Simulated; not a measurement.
Method: DFT PBE, scalar-relativistic, plane waves, PAW. Cutoff 420 eV, Γ-centred meshes of about 0.25 Å⁻¹ or finer for metals and 0.3 Å⁻¹ for insulators (2π included), Gaussian smearing. No spin polarisation.

All energies are static (0 K, no zero-point motion).

Two relaxed structures of Ti2C:

1. Space group P4_2/mnm (No. 136), tetragonal, a = 5.030 Å, c = 3.137 Å. Around Ti lie 3 C at 2.12 Å and 11 Ti at 2.86–3.14 Å; C has 6 Ti at 2.12 Å.

2. Space group P6_3mc (No. 186), hexagonal, a = 3.073 Å, c = 9.766 Å. Ti on its first site is surrounded by 3 C at 2.11 Å and 12 Ti at 2.91–3.13 Å; Ti on its second site has 3 C at 2.12 Å and 12 Ti at 2.91–3.13 Å; C is surrounded by 6 Ti at 2.11–2.12 Å.

Question: Which form is favoured at zero pressure, and by what margin per atom?

Answer: Cell 1 is lower, by 23 meV/atom. Cell 1 has the anti-rutile type, space group P4_2/mnm (No. 136), 13.2 Å³/atom and no gap on its mesh; cell 2 has space group P6_3mc (No. 186), 13.3 Å³/atom and no gap. Both come from trial cells of a structure search, whose lowest cell (Fd-3m, 13.4 Å³/atom) lies 17 meV/atom below the lower of the two.

For metals, differences of a few meV/atom aren't resolved. Trial moments fell under 0.15 μB along the way in P4_2/mnm and P6_3mc; another start might hold them. Cells relaxed within their symmetry can be saddle points. Some structure types and database cells were kept out of the candidates from the start, so a known form may be missing.

Wall times, where recorded: PBE single point (2 runs, 6 atoms), 32 to 73 s each; PBE cell relaxation (3 runs, 6 to 12 atoms), 87 s to 7.7 min each. They ran on one thread of AMD EPYC (Zen 3). Launch command: `dft run input.yaml --threads 1 --pin off --max-ram 2560MiB --backend cpu --events-out ev --progress --plain --runs-dir out`. The times give a sense of scale, and aren't a controlled comparison. The hosts were shared with other jobs. The program was a development build.
